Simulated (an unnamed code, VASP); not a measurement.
**Two plane-wave programs on Co**

```xyz
1
Lattice="-1.3448 1.3448 1.3448 1.3448 -1.3448 1.3448 1.3448 1.3448 -1.3448" Properties=species:S:1:pos:R:3 pbc="T T T"
Co    0.0000    0.0000    0.0000
```

Alike in both runs: task single point; functional PBEsol; k mesh 26 × 26 × 26; occupations fermi-dirac, width 0.1 eV; no spin polarisation.

|  | VASP | unnamed code |
| --- | --- | --- |
| version | VASP 6.6.1 | unnamed code |
| potentials or method | VASP PAW PBE potentials, release 64 (Co) | plane waves (420 eV) with PAW, scalar-relativistic |
| plane-wave cutoff (eV) | 520 | 420 |
| valence electrons in the cell | 9 | 17 |

|  | VASP | unnamed code | unnamed code less VASP |
| --- | --- | --- | --- |
| pressure (GPa) | 10.8 | 12.1 | +1.27 |

The two sets of potentials don't hold the same shells in valence. The unnamed code warned: «pseudo_functional_mismatch».

Caveats: the PAW data sets were made with another functional, which shifts forces and pressure a little (VASP); the run has no spin polarisation. Spin polarisation is off, so any magnetic state and its effect on volume and gap are missing.
